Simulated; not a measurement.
## Response of BAs to small distortions

```xyz
2
Lattice="0.0000 2.3068 2.3068 2.3068 0.0000 2.3068 2.3068 2.3068 0.0000" Properties=species:S:1:pos:R:3 pbc="T T T"
B     0.0000    0.0000    0.0000
As    2.3068    2.3068    2.3068
```

Atoms are numbered in the order listed.

The cell was built from the rocksalt type and relaxed in the same program, and has space group Fm-3m; it needn't be a known or the stable phase.

All numbers below come from DFT, PBE, all-electron LAPW, scalar-relativistic.

Numerical set-up: a Γ-centred 14×14×14 k mesh, Fermi–Dirac smearing of 0.05 eV, basis error target 0.5 meV/atom, no spin polarisation.

The unchanged cell is at 0.01 GPa.

In a metal, stresses and small energies carry noise from the k mesh.

x, y and z are the Cartesian axes of the cell as listed; fractional coordinates follow a strain, and an engineering shear is twice the off-diagonal strain component.

Question: With this change (z strained by +4 % at fixed volume), what becomes of the energy and stress?

Answer: Energy change +8 meV/atom; stress change (xx, yy, zz, yz, xz, xy) 2.82, 2.82, -3.08, 0.00, 0.00, 0.00 GPa, compression positive.

With atom 1 (B) moved by (0.0693, 0.0693, 0.0693) Å: energy change -2 meV/atom; stress change (xx, yy, zz, yz, xz, xy) 0.63, 0.63, 0.63, -0.32, -0.32, -0.32 GPa, compression positive; change of the force on B1 (0.036, 0.036, 0.036) eV/Å.

Question: What force constant does this one finite step give for B1 along its displacement (all its periodic images move with it)?

Answer: k = −ΔF·u/|u|² = -0.52 eV/Å², so the force pushes the atom further, a sign of instability along this zone-centre pattern.

Timing: 3 timed runs behind this (inputs of 2 atoms) took 10 to 50 s of wall time each, on one thread (processor not recorded). The program was a development build.
